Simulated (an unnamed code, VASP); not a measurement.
**One calculation of CsH, two programs**

```xyz
2
Lattice="3.8050 0.0087 0.0087 0.0087 3.8050 0.0087 0.0087 0.0087 3.8050" Properties=species:S:1:pos:R:3 pbc="T T T"
Cs    0.0000    0.0000    0.0000
H     1.9112    1.9112    1.9112
```

Change from the starting cell: epitaxial_111 strain -0.4%.

Alike in both runs: task single point; functional HSE06; k mesh 4 × 4 × 4; no spin polarisation.

```csv
,VASP,unnamed code
version,VASP 6.6.1,unnamed code
potentials or method,"VASP PAW PBE potentials, release 64 (Cs_sv, H)","plane waves, PAW"
plane-wave cutoff (eV),520,420
occupations,"gaussian, width 0.01 eV",fixed
valence electrons in the cell,10,10
```

VASP gave:

```
gap on the k mesh at the Fermi level (eV) : 3.60
pressure (GPa)                            : 0.3
```

Task: Estimate the unnamed code's values.

Result: gap on the k mesh at the Fermi level (eV): 3.63; pressure (GPa): 0.3.

The unnamed code warned: «stress_exchange_threshold_loose».

Caveats: the PAW data sets were made with another functional, which shifts forces and pressure a little (VASP); spin-orbit coupling is left out, which moves the levels of the heavy elements. A k mesh can miss the band edges.

Cost of the runs:

|  | VASP | unnamed code |
| --- | --- | --- |
| wall time | not given | 8.9 s |
| run on | 1 core | 4 threads |
| processor | Intel Xeon 6975P-C (Granite Rapids) | Arm Neoverse V2 |
| launch command | `mpirun -np 1 vasp_std > vasp.out` | `dft run input.yaml --threads 4 --pin off --max-ram 3686MiB --backend cpu --events-out ev --progress --plain --runs-dir out` |

Each run was timed once on a shared host, so it is rough. A run may also have computed things that aren't shown. The unnamed code was a development build. These times show the scale of the cost.
